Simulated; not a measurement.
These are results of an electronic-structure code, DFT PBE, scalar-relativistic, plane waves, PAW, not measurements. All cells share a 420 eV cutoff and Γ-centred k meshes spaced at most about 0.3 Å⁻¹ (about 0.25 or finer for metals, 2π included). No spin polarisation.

All energies are static (0 K, no zero-point motion).

Two forms of CdSe were relaxed alike.

A. Space group P6_3/mmc (No. 194), hexagonal, a = 4.063 Å, c = 6.697 Å. Cd has 6 Se at 2.88 Å and 2 Cd at 3.35 Å; Se is surrounded by 6 Cd at 2.88 Å.

B. Space group Pm-3n (No. 223), cubic, a = 7.617 Å. Cd has 4 Se at 2.69 Å; Se is surrounded by 4 Cd at 2.69 Å.

Problem. Which would you expect to be lower, and how large is the difference?

Solution. B is lower, by 100 meV/atom. A has the nickel arsenide type, space group P6_3/mmc (No. 194), 23.9 Å³/atom and no gap on its mesh; B has space group Pm-3n (No. 223), 36.8 Å³/atom and a gap of 0.65 eV. Counting Se atoms around Cd (those within 1.25 times the shortest such distance or 1.15 times the sum of covalent radii), A has Cd 6 and B has Cd 4. The lower one is the more open, so pressure narrows the difference. Both come from invented guesses. Shaken at random and relaxed again, A came back. Shaken at random and relaxed again, B came back. The lowest form computed isn't among them: it has the zinc blende type, space group F-43m (No. 216), 29.7 Å³/atom, is reached from a Materials Project cell and lies 73 meV/atom below the best shown.

Kohn–Sham gaps at this level usually fall short of measured ones. The zero gap of P6_3/mmc may come from the functional, which often closes small gaps. Some types were kept out of the candidates beforehand, so the set may lack a known form.
